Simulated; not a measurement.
**YCu with and without relativity**

```xyz
2
Lattice="3.4818 0.0000 0.0000 0.0000 3.4818 0.0000 0.0000 0.0000 3.4818" Properties=species:S:1:pos:R:3 pbc="T T T"
Y     0.0000    0.0000    0.0000
Cu    1.7409    1.7409    1.7409
```

The cell comes from a relaxation on PAW files under the same functional, begun from a database entry that needn't be the ground state.

All-electron LAPW under PBE, with a Γ-centred 12×12×12 k mesh, Fermi–Dirac smearing of 0.05 eV, no spin polarisation. The basis error target is 0.5 meV/atom. The same cell is solved at each level of relativity (Schrödinger's equation, the scalar-relativistic one, Dirac's), and each level may then relax the cell.

The elements are taken as Cu fcc, Y hcp, each relaxed on PAW files under the same functional and computed by the same method as the compound; zero-point and thermal terms are left out. Formation energies keep the scalar-relativistic cells of compound and elements, so at the other levels neither side is at rest.

```json
{"level": "scalar-relativistic", "P at the cell (GPa)": "-0.03", "gap (eV)": "0.00", "ΔE(formation) at the fixed cells (eV/atom)": "-0.254", "relaxed V (Å³/atom)": "21.10"}
{"level": "non-relativistic", "P at the cell (GPa)": "?", "gap (eV)": "0.00", "ΔE(formation) at the fixed cells (eV/atom)": "-0.220", "relaxed V (Å³/atom)": "21.49"}
{"level": "with spin–orbit coupling", "P at the cell (GPa)": "-0.04", "gap (eV)": "0.00", "ΔE(formation) at the fixed cells (eV/atom)": "-0.254", "relaxed V (Å³/atom)": "–"}
```

What belongs in the row "non-relativistic", column "P at the cell (GPa)"?

1.23.

Does scalar relativity shrink or swell this crystal?

It shrinks it by 1.8 % in volume against the non-relativistic cell.

Cost: 6 timed runs behind this (inputs of 2 atoms) took 26 s to 5.9 min of wall time each (median 46 s), on one thread of Arm Neoverse V2. Launch command: `dft run input.yaml --threads 1 --pin off --max-ram 2048MiB --backend cpu --events-out ev --progress --plain --runs-dir out`. The hosts were shared, so the times are rough. The program was a development build.
